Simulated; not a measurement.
The elements of this relaxed trial crystal are hidden behind letters.

```
lattice vectors (Å)
   4.0155    0.0000    0.0000
  -2.0077    3.4775    0.0000
   0.0000    0.0000    3.5442
fractional positions
X 0.0000 0.0000 0.0000
Z 0.6667 0.3333 0.5000
```

These are results of DFT PBE, scalar-relativistic, plane waves, PAW, not measurements. The final run on the 2-atom cell used 420 eV, a Γ-centred 18×18×16 mesh, 0.10 eV smearing and no spin polarisation.

- Space group: P-6m2 (No. 187)
- Conventional cell: a = 4.015 Å, c = 3.544 Å
- Volume per atom: 24.75 Å³
- Density: 6.37 g/cm³
- Formation energy: +0.07 eV/atom
- Gap on the 18×18×16 mesh of the 2-atom cell: 0 eV (a metal)

Energies are uncorrected and count from the elements' standard states at the same level.

**Question.** X is a p-block element of period 5 and Z is a p-block element of period 4. Which elements are they?

**Answer.** X = In, Z = As, so the formula is InAs, here in the tungsten carbide type. Density times volume gives a mean mass of 6.37 × 24.75/1.6605 = 94.9 u per atom, and this set has 94.9 u. Among the elements that the hints allow, noble gases aside, only these give it. In is surrounded by 6 As at 2.92 Å; around As lie 6 In at 2.92 Å.

This cell was reached by moving the atoms of another relaxed cell at random and relaxing again, last within the group found; it had no such test of its own. Another cell of InAs relaxed alike, in P6_3/mmc, lies 50 meV/atom lower, so this cell isn't the stable form at this level.

Wall time of the runs, where recorded: PBE single point (4 atoms), 14 s; PBE cell relaxation (3 runs, 2 to 4 atoms), 99 s to 1.9 min each. They ran on one thread of Arm Neoverse V1. Launch command: `dft run input.yaml --threads 1 --pin off --max-ram 2560MiB --backend cpu --events-out ev --progress --plain --runs-dir out`. Each time covers all that its run computed. The hosts were shared with other jobs. The program was a development build.
